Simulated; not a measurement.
Unnamed-code input

```yaml
crystal:
  lattice:
    - [-2.8359047195, 2.8359047195, 2.8359047195]
    - [2.8359047195, -2.8359047195, 2.8359047195]
    - [2.8359047195, 2.8359047195, -2.8359047195]
  atoms:
    - { symbol: Rb, position: [0.0, 0.0, 0.0] }
hamiltonian:
  xc: hse06
  pseudopotentials:
    kind: paw
    paw:
      Rb: "pseudopotentials/Rb.paw"
basis:
  ecutwfc: 420
  fft_grid_basis: typed
kpoints:
  mp_grid: { grid: [4, 4, 4], shift: [0, 0, 0] }
magnetization:
  spin_polarized: false
scf:
  occupations: { method: fermi_dirac, width: 0.1 }
```

Output

```
Engine: dft, x86_64-unknown-linux-gnu
Pseudopotentials: kind: paw
Pseudopotential: Rb, paw, valence charge 9, recommended cutoff 420 eV (normal) 
Functional definition: HSE06
  parameter a = 0.25
  parameter omega = 0.11/bohr
  exchange = pbe_x - a*pbe_x_sr(omega) + a*exact_x_sr(omega)
  correlation = pbe_c
Crystal: 1 atoms, lattice volume = 91.229 Å³
Basis set: ecut = 420 eV, 1745 PW (Γ)
Bands: 9, of which v1, the nominal top of the filled ones, is band 5 counted from 1 (4 counted from 0)
Symmetry: 48 space group operations
Space group: Im-3m (ITA 229), of the structure as read, at distance tolerance 4.5e-5 Å
k-points: 8 of 64
Non-local potential: Rb, projectors of the file, l = 0: 3, l = 1: 2, l = 2: 2
PAW form: soft (Blöchl's): semilocal exchange-correlation on the pseudo side does not see the compensation charge
PAW frozen core: Rb, regenerated for the run's functional, and the local potential with it (the file was generated under x = pbe(κ = 0.804, μ = 0.2195149727645171), c = pbe(β = 0.06672455060314922))
PAW one-centre angular grid: Rb, 110 points (default); XC on 64 Gauss nodes
Initial density: superposition of atomic densities (neutral atoms: chi_scale 0, normalization atom), corrected by the library's trained network
Initial wavefunctions: pseudopotential atomic-orbital guess
Functional: x = pbe(κ = 0.804, μ = 0.2195149727645171), c = pbe(β = 0.06672455060314922), warm-up for x = pbe(κ = 0.804, μ = 0.2195149727645171) + 0.25 (exact − pbe) at short range (hse, ω = 0.20786987370883472 Å⁻¹), c = pbe(β = 0.06672455060314922); HSE06 as pw.x's `hse` composes it (authors' and Libxc's form: `xc: wpbeh`)
SCF iter   1: F=—  HF=-3267.329546 eV  |F-HF|=—  |Δ(HF+E_count)|=         —  Δρ=6.68e-4  dr2=3.35e-4  ethr=1.77e-3  ⟨swp⟩=11.5  Hψ=450  notcnv=0
SCF iter   2: F=—  HF=-3267.329519 eV  |F-HF|=—  |Δ(HF+E_count)|=   2.67e-5  Δρ=3.58e-4  dr2=9.58e-5  ethr=3.73e-6  ⟨swp⟩=3.2  Hψ=164  notcnv=0
iter 3 solved again at ethr=3.97e-8 eV; its pass at ethr=1.06e-6 eV (dr2=3.58e-6 eV) is discarded
SCF iter   3: F=—  HF=-3267.329483 eV  |F-HF|=—  |Δ(HF+E_count)|=   3.65e-5  Δρ=7.84e-5  dr2=3.50e-6  ethr=3.97e-8  ⟨swp⟩=2.2  Hψ=264  notcnv=0
SCF iter   4: F=—  HF=-3267.329483 eV  |F-HF|=—  |Δ(HF+E_count)|=   2.70e-7  Δρ=2.29e-5  dr2=4.75e-7  ethr=3.89e-8  ⟨swp⟩=3.0  Hψ=129  notcnv=0
SCF iter   5: F=—  HF=-3267.329483 eV  |F-HF|=—  |Δ(HF+E_count)|=   6.45e-8  Δρ=1.30e-5  dr2=1.22e-7  ethr=5.28e-9  ⟨swp⟩=2.9  Hψ=129  notcnv=0
SCF iter   6: F=—  HF=-3267.329483 eV  |F-HF|=—  |Δ(HF+E_count)|=   1.26e-8  Δρ=1.67e-6  dr2=2.69e-9  ethr=1.36e-9  ⟨swp⟩=2.9  Hψ=138  notcnv=0
SCF iter   7: F=-3267.329483 eV  HF=-3267.329483 eV  |F-HF|=1.19e-10  |Δ(HF+E_count)|=  1.09e-10  Δρ=2.48e-7  dr2=1.20e-10  ethr=2.98e-11  ⟨swp⟩=3.1  Hψ=146  notcnv=0
SCF 1 converged in 7 iterations: F = -3267.329483 eV  dr2 = 1.20e-10
Initial density: handed on by an earlier stage of this run
Initial wavefunctions: those handed on with the density
Functional: x = pbe(κ = 0.804, μ = 0.2195149727645171) + 0.25 (exact − pbe) at short range (hse, ω = 0.20786987370883472 Å⁻¹), c = pbe(β = 0.06672455060314922); HSE06 as pw.x's `hse` composes it (authors' and Libxc's form: `xc: wpbeh`)
Exchange kernel: α = 0.2500, screened, ω = 0.2079 Å⁻¹, Wigner–Seitz truncation, v(0) = 1044.2467 eV·Å³, q-mesh 4×4×4, nearest image of the exchange supercell L = 19.65 Å, pair-density grid 18×18×18, without the augmentation charges, whose exchange is taken in its separable form by FFT convolution over the k-point mesh (sized by the pseudopotential files, 27×27×27 at the most), smooth part of the exact exchange by density-matrix convolution
Frozen-core exchange: fock
iter 1 solved again at ethr=3.04e-6 eV; its pass at ethr=1.00e-1 eV (dr2=2.74e-4 eV) is discarded
SCF iter   1: F=—  HF=-3269.784482 eV  |F-HF|=—  |Δ(HF+E_count)|=         —  Δρ=7.40e-4  dr2=3.19e-4  ethr=3.04e-6  ⟨swp⟩=6.1  Hψ=423  notcnv=0
SCF iter   2: F=—  HF=-3269.784525 eV  |F-HF|=—  |Δ(HF+E_count)|=   4.34e-5  Δρ=3.56e-4  dr2=8.96e-5  ethr=3.04e-6  ⟨swp⟩=2.0  Hψ=110  notcnv=0
SCF iter   3: F=—  HF=-3269.784551 eV  |F-HF|=—  |Δ(HF+E_count)|=   2.53e-5  Δρ=2.08e-5  dr2=3.35e-5  ethr=6.74e-7  ⟨swp⟩=2.6  Hψ=116  notcnv=0
SCF iter   4: F=—  HF=-3269.785030 eV  |F-HF|=—  |Δ(HF+E_count)|=   4.79e-4  Δρ=5.90e-5  dr2=2.86e-6  ethr=3.38e-9  ⟨swp⟩=4.8  Hψ=289  notcnv=0
SCF iter   5: F=-3269.785030 eV  HF=-3269.785030 eV  |F-HF|=2.90e-9  |Δ(HF+E_count)|=   2.67e-7  Δρ=4.33e-6  dr2=2.08e-7  ethr=3.38e-9  ⟨swp⟩=3.1  Hψ=152  notcnv=0
SCF 2 stopped early in 5 iterations: F = -3269.785030 eV  dr2 = 2.08e-7
hybrid outer 1: dexx = +5.338e-4 eV, tail = 1.16e-6 eV
Exchange kernel: α = 0.2500, screened, ω = 0.2079 Å⁻¹, Wigner–Seitz truncation, v(0) = 1044.2467 eV·Å³, q-mesh 4×4×4, nearest image of the exchange supercell L = 19.65 Å, pair-density grid 18×18×18, without the augmentation charges, whose exchange is taken in its separable form by FFT convolution over the k-point mesh (sized by the pseudopotential files, 27×27×27 at the most), smooth part of the exact exchange by density-matrix convolution
Frozen-core exchange: fock
SCF iter   1: F=—  HF=-3269.785038 eV  |F-HF|=—  |Δ(HF+E_count)|=         —  Δρ=9.91e-6  dr2=6.25e-8  ethr=6.44e-8  ⟨swp⟩=5.1  Hψ=229  notcnv=0
iter 2 solved again at ethr=1.55e-11 eV; its pass at ethr=6.44e-10 eV (dr2=1.40e-9 eV) is discarded
SCF iter   2: F=-3269.785038 eV  HF=-3269.785038 eV  |F-HF|=1.59e-10  |Δ(HF+E_count)|=   7.51e-9  Δρ=2.58e-6  dr2=5.59e-9  ethr=1.55e-11  ⟨swp⟩=2.2  Hψ=257  notcnv=0
SCF 3 converged in 2 iterations: F = -3269.785038 eV  dr2 = 5.59e-9
hybrid outer 2: dexx = +5.353e-8 eV, tail = 1.21e-8 eV, Δε = 4.33e-4 eV (about 4.24e-5 eV left of the loop's levels)
hybrid SCF converged: 2 outer / 7 inner (+7 warm-up), last move |dexx| = 5.35e-8 eV, tail = 1.21e-8 eV
Stability not checked: this state was not tested for a lower state beside it, because the functional holds exact exchange (a hybrid, or Hartree-Fock), whose exchange loop this test does not read (fock_operator; see scf.lower_state_search)
Free energy (F): -3269.785038 eV
Frozen-core exchange: fock
Harris-Foulkes:  -3269.785038 eV  (|F-HF|=1.59e-10)
Internal energy: -3269.730363 eV  (E = F + TS)
E sigma→0 (E₀):  -3269.757701 eV
Entropy (-TS):   -0.054674 eV (-54.674 meV/atom)
Fermi energy:    1.962625 eV
--- Per-component energies (eV) ---
  E_band       = -132.137148
  E_kinetic    = 191.055424
  E_local      = -708.442951  (includes V_loc(G=0)·N_el)
  E_nonlocal   = 172.940743
  E_hartree    = 198.927118
  E_xc         = -103.941915
  E_vxc        = -108.056775  (∫ρ·V_xc dr)
  E_exx        = -19.337540  (= α·E_x^exact, valence–valence)
  E_paw        = -2626.369615  (= ΣΔE_a)
  E_vpaw       = -38.813270  (= ΣTr[D̂ρ^β])
  E_aug_tail   = -0.000001  (compensation charges beyond the density's cutoff)
  E_ewald      = -374.192525
  E_core_change = -0.369102  (= ΣΔE_core)
  E_smearing   = -0.054674  (= −TS)
  E_closure    = -0.000000  (closes the sum)
  Σ components = -3269.785038   (vs F -3269.785038, Δ=0.00e0)
--- Band table (eV; the first three rows and the last of 8) ---
  k-point 0: bands = ["-29.4923", "-12.3558", "-12.3558", "-12.3558", "-0.3032", "6.0807", "6.0807"]
  k-point 1: bands = ["-29.4901", "-12.4057", "-12.3719", "-12.3558", "0.5241", "4.7127", "5.3518"]
  k-point 2: bands = ["-29.4879", "-12.4534", "-12.3879", "-12.3557", "2.3045", "2.7797", "4.8942"]
  k-point 7: bands = ["-29.4844", "-12.4248", "-12.4248", "-12.4248", "3.4435", "3.4435", "5.4366"]
  guard bands above this table: 2 of the run's 9 bands. The solve was not asked for them (output.publish_guard_bands: true or output.eigenvalues: true publishes all)
```

The unnamed-code run behind this took 1.8 s of wall time on 4 threads (processor not recorded). The unnamed code was a development build.
